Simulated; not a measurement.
Method: DFT PBE, scalar-relativistic, plane waves, PAW. All cells share a 420 eV cutoff and Γ-centred k meshes spaced at most about 0.3 Å⁻¹ (about 0.25 or finer for metals, 2π included). No spin polarisation.

Each guess is relaxed in cell and atoms at zero pressure, on a coarse mesh first where it starts far from rest and then on a converged one. The steps can't lower the symmetry of the start, but it can rise. Energies are static (0 K, no zero-point motion).

Two unrelaxed guesses for Nb2GaP3:

A.

```
Nb Ga P
1.0
     2.35780   -4.14451    0.00000
     2.35780    4.14451    0.00000
     0.00000    0.00000    6.13135
Nb Ga P
2 1 3
Direct
  0.00000 0.50000 0.50000
  0.50000 0.00000 0.50000
  0.50000 0.50000 0.00000
  0.74943 0.25057 0.00000
  0.25057 0.74943 0.00000
  0.00000 0.00000 0.00000
```

B.

```
Nb Ga P
1.0
     4.16357    0.00000    0.00000
    -2.08178    3.60575    0.00000
     0.00000    0.00000    8.17853
Nb Ga P
2 1 3
Direct
  0.33333 0.66667 0.24782
  0.33333 0.66667 0.75218
  0.66667 0.33333 0.00000
  0.66667 0.33333 0.50000
  0.00000 0.00000 0.00000
  0.00000 0.00000 0.50000
```

Task: Do they relax into the same structure? If not, which is lower?

Result: No. B ends lower, by 160 meV/atom. A: Cmmm at 20.0 Å³/atom → Cmmm at 19.2 Å³/atom; B: P-6m2 at 20.5 Å³/atom → P-6m2 at 16.0 Å³/atom. Counting P atoms around Ga and Nb (those within 1.25 times the shortest such distance or 1.15 times the sum of covalent radii; a plus sign parts nearer from farther groups), the end of A has Nb 4, Ga 2 and the end of B has Nb 6+3, Ga 3. The end of A holds P–P units of three or more atoms (shortest 2.28 Å); the end of B holds P–P nets (shortest 2.41 Å). End of A. Conventional cell: a = 7.025 Å, b = 9.482 Å, c = 3.459 Å. Around Nb lie 4 P at 2.47 Å; around Ga lie 2 P at 2.46 Å; around P on a site of symmetry m2m lie 1 P at 2.28 Å, 1 Ga at 2.46 Å and 4 Nb at 2.47 Å; 1 more site not described. End of B. Conventional cell: a = 4.178 Å, c = 6.340 Å. Around Nb lie 1 Nb at 2.70 Å, 6 P at 2.76 Å, 3 P at 3.02 Å and 3 Ga at 3.02 Å; around Ga lie 3 P at 2.41 Å, 6 Nb at 3.02 Å and 2 P at 3.17 Å; P on its first site is surrounded by 3 P at 2.41 Å, 6 Nb at 2.76 Å and 2 Ga at 3.17 Å; 2 more sites not described.

Ends held by symmetry can be saddle points. Neither end is the lowest form computed: that has Nb and Ga ordered on rock salt sites, space group P-3m1 (No. 164) and lies 0.60 eV/atom below the better end. Even the lowest of the cells shown lies +0.10 eV/atom against the elements. Some types were kept out of the candidates beforehand, so the set may lack a known form.
